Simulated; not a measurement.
The guess for Ga3P was proposed by analogy with related compounds (Pnma, No. 62). Its size is a guess.

```cif
data_structure
_symmetry_space_group_name_H-M 'Pnma'
_symmetry_Int_Tables_number 62
_cell_length_a 6.2600
_cell_length_b 8.2900
_cell_length_c 5.5600
_cell_angle_alpha 90.000
_cell_angle_beta 90.000
_cell_angle_gamma 90.000
_cell_volume 288.54
loop_
_atom_site_label
_atom_site_type_symbol
_atom_site_symmetry_multiplicity
_atom_site_Wyckoff_symbol
_atom_site_fract_x
_atom_site_fract_y
_atom_site_fract_z
_atom_site_occupancy
Ga1 Ga 4 c 0.96400 0.75000 0.14800 1
Ga2 Ga 8 d 0.81400 0.56300 0.67200 1
P1 P 4 c 0.11000 0.75000 0.55000 1
```

Theory: DFT PBE, scalar-relativistic, plane waves, PAW. Cutoff 420 eV, Gaussian smearing, Γ-centred meshes. Cell and atoms relax first on a coarse mesh, the cell is then made exact in the group found at 0.06 to 0.08 Å, and last on a converged mesh; the steps can't lower the symmetry of their start. No spin polarisation.

A guess keeps its type if space group and coordination stay and the shape of the cell changes little (axis ratios within about 15 %, angles within 6°); the volume may change.

Q: Does this structure survive the relaxation?

A: It doesn't keep its type. The symmetry stays Pnma (No. 62). The volume per atom grows by 6.6 %, from 18.0 to 19.2 Å³. The shortest distance goes from 2.41 Å (Ga–P) to 2.43 Å (Ga–P). Counting neighbours within 15 % of an atom's shortest distance, the start has Ga 2, P 6 and the end Ga 3/4, P 5. In detail, at the end Ga on a site of symmetry m is surrounded by 1 P at 2.43 Å, 2 Ga at 2.67 Å, 2 Ga at 2.87 Å and 2 Ga at 3.10 Å; around Ga on a site of symmetry 1 lie 2 P at 2.47–2.62 Å, 3 Ga at 2.67–2.87 Å and 2 Ga at 3.03–3.10 Å; around P lie 5 Ga at 2.43–2.62 Å.

```yaml
crystal:
  lattice:
    - [6.82845, 0.00000, 0.00000]
    - [0.00000, 7.43783, 0.00000]
    - [0.00000, 0.00000, 6.05362]
  atoms:
    - { symbol: Ga, position: [0.13818, 0.75000, 0.26514] }
    - { symbol: Ga, position: [0.63818, 0.75000, 0.23486] }
    - { symbol: Ga, position: [0.66000, 0.54654, 0.63618] }
    - { symbol: Ga, position: [0.66000, 0.95346, 0.63618] }
    - { symbol: Ga, position: [0.16000, 0.95346, 0.86382] }
    - { symbol: Ga, position: [0.16000, 0.54654, 0.86382] }
    - { symbol: Ga, position: [0.86182, 0.25000, 0.73486] }
    - { symbol: Ga, position: [0.36182, 0.25000, 0.76514] }
    - { symbol: Ga, position: [0.84000, 0.04654, 0.13618] }
    - { symbol: Ga, position: [0.34000, 0.04654, 0.36382] }
    - { symbol: Ga, position: [0.84000, 0.45346, 0.13618] }
    - { symbol: Ga, position: [0.34000, 0.45346, 0.36382] }
    - { symbol: P, position: [0.97218, 0.75000, 0.61957] }
    - { symbol: P, position: [0.47218, 0.75000, 0.88043] }
    - { symbol: P, position: [0.02782, 0.25000, 0.38043] }
    - { symbol: P, position: [0.52782, 0.25000, 0.11957] }
```

Energies over the elements count from the elements' standard structures at the same level, with no fitted energy shifts. The references include black phosphorus.

Q: At what energy does it end?

A: −0.03 eV/atom. The formation energy is too near zero to say whether this cell lies below the elements.

The last run used a 6×4×6 mesh (in the run's order of axes) for its 16-atom cell and Gaussian smearing of 0.10 eV. For metals, differences of a few meV/atom aren't resolved. The reference form of P is held partly by dispersion forces, which this level lacks. Symmetry constrained the relaxation, so the result can be a saddle point. Another cell of the same search, in P-4m2, lies 87 meV/atom lower, so this cell isn't the stable form at this level.

In counts of neighbours, a slash parts the counts of unlike sites.

Time and hardware: 3 of the runs behind this (PBE cell relaxation; inputs of 4 to 16 atoms) took 37 s to 13 min of wall time each, on one thread of Intel Xeon 6975P-C (Granite Rapids). Launch command: `dft run input.yaml --threads 1 --pin off --max-ram 2560MiB --backend cpu --events-out ev --progress --plain --runs-dir out`. The hosts were shared, and the program was a development build.
